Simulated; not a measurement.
Computed with DFT PBE, scalar-relativistic, plane waves, PAW. Settings: cutoff 420 eV, Γ-centred meshes spaced at most about 0.3 Å⁻¹, and about 0.25 Å⁻¹ or finer for metals (2π included), Gaussian smearing. No spin polarisation.

These are static total energies at zero pressure.

Compare these two cells of TaNb3F2, each relaxed at this level.

1. Space group P-4m2 (No. 115), tetragonal, a = 4.406 Å, c = 5.575 Å. Ta has 4 Nb at 2.61 Å, 2 Nb at 2.79 Å and 4 F at 3.12 Å; around Nb on a site of symmetry 2mm lie 2 Nb at 2.60 Å, 4 F at 2.60–2.61 Å and 2 Ta at 2.61 Å; Nb on a site of symmetry -4m2 is surrounded by 4 Nb at 2.60 Å, 2 Ta at 2.79 Å and 4 F at 3.12 Å; F on its first site is surrounded by 4 Nb at 2.60 Å, 2 F at 2.79 Å and 4 Nb at 3.12 Å; F on its second site has 4 Nb at 2.61 Å, 2 F at 2.79 Å and 4 Ta at 3.12 Å.

2. Space group R-3m (No. 166), trigonal, a = 5.816 Å, c = 12.832 Å. Around Ta lie 6 Nb at 2.72 Å and 8 F at 3.44–3.52 Å; Nb is surrounded by 2 F at 2.17 Å, 2 Ta at 2.72 Å and 4 Nb at 2.91 Å; F has 3 Nb at 2.17 Å and 4 Ta at 3.44–3.52 Å.

Question: Which is lower in energy, and by how much?

Answer: Cell 2 is lower, by 147 meV/atom. Cell 1 has space group P-4m2 (No. 115), 18.0 Å³/atom and no gap on its mesh; cell 2 has space group R-3m (No. 166), 20.9 Å³/atom and no gap. Counting F atoms around Nb and Ta (those within 1.25 times the shortest such distance or 1.15 times the sum of covalent radii; the shortest distance is added where it is long for a bond; a slash parts the counts of unlike sites), cell 1 has Ta 4 from 3.1 Å, Nb 4/4 from 3.1 Å and cell 2 has Ta 8 from 3.4 Å, Nb 2. The lower one is the more open, so pressure narrows the difference. Even the lower one lies +0.06 eV/atom against the reference forms of the elements (uncorrected), a margin that errors in the energy of the gaseous reference can exceed. Both come from invented guesses. The lowest form computed isn't among them: it has space group P4/mmm (No. 123), 15.9 Å³/atom and lies 188 meV/atom below the best shown.

Spin–orbit coupling, which can matter for Ta, is left out. A magnetic state wasn't ruled out in cells without spin, among them P-4m2, R-3m. Cells relaxed within their symmetry can be saddle points. Some types were kept out of the candidates beforehand, so the set may lack a known form.
